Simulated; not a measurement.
A WS₂ bilayer, stacking AA, relaxed with r2SCAN+rVV10. The sheet's in-plane cell has a = 3.169 Å, b = 3.169 Å (γ = 120.0°), and its outermost atoms lie 9.98 Å apart along the normal. Around W lie 6 S at 2.41 Å; around S lie 3 W at 2.41 Å.

```yaml
crystal:
  lattice:
    - [3.16886, 0.00000, 0.00000]
    - [-1.58443, 2.74432, 0.00000]
    - [0.00000, 0.00000, 43.90014]
  atoms:
    - { symbol: W, position: [0.33333, 0.66667, 0.24088] }
    - { symbol: S, position: [0.66667, 0.33333, 0.27649] }
    - { symbol: S, position: [0.66667, 0.33333, 0.20529] }
    - { symbol: W, position: [0.33333, 0.66667, 0.39693] }
    - { symbol: S, position: [0.66667, 0.33333, 0.43253] }
    - { symbol: S, position: [0.66667, 0.33333, 0.36133] }
```
Periodic in the plane only; c spans the vacuum.

3 runs of the program on this cell differ in the functional (and in the settings that go with it). Levels are in eV from each run's valence top; v1 is the last filled band, c1 the first empty one.

Run A, mean stress -2.1 N/m (compression positive):
```tsv
point	v2	v1	c1	c2
Γ	-0.44	0.00	4.16	4.16
M	-1.42	-1.27	4.13	4.13
K	-0.20	-0.17	2.82	2.82
```

Run B, mean stress -6.5 N/m (compression positive):
```tsv
point	v2	v1	c1	c2
Γ	-0.43	0.00	2.71	2.71
M	-1.17	-1.01	2.66	2.67
K	-0.23	-0.20	1.62	1.62
```

Run C, mean stress +1.5 N/m (compression positive):
```tsv
point	v2	v1	c1	c2
Γ	-0.41	0.00	2.89	2.89
M	-1.26	-1.11	2.84	2.85
K	-0.25	-0.21	1.75	1.75
```

Problem. Match the runs to LDA, r2SCAN, PBE0.

Solution. A is PBE0, B is LDA, C is r2SCAN. In order of the gap: LDA 1.62, r2SCAN 1.75, PBE0 2.82 eV.

(Calculated; spin-unpolarised; the phase may be known or hypothetical.)

No spin-orbit coupling is included; it can move band edges with weight on the heavy atoms by tenths of an eV.

The stress of a hybrid is loosely converged in these runs.

The meshes of the hybrids are coarse, so their gaps aren't converged to the digits shown.

Timing: 6 timed runs behind this (inputs of 6 atoms) needed 18 s to 5.9 min of wall time each (median 1.7 min), on 4 threads of Intel Xeon at 2.5 GHz (Skylake/Cascade Lake). For example: LDA single point, 18 s; PBE band structure, 23 s; r2SCAN single point, 36 s; r2SCAN+rVV10 relaxation, 5.6 min; PBE0 single point, 5.9 min. Launch command: `dft run input.yaml --threads 4 --pin off --max-ram 7372MiB --backend cpu --events-out ev --progress --plain --runs-dir out`. This isn't a like-for-like benchmark. The hosts were shared, so the times are rough. The program was a development build.
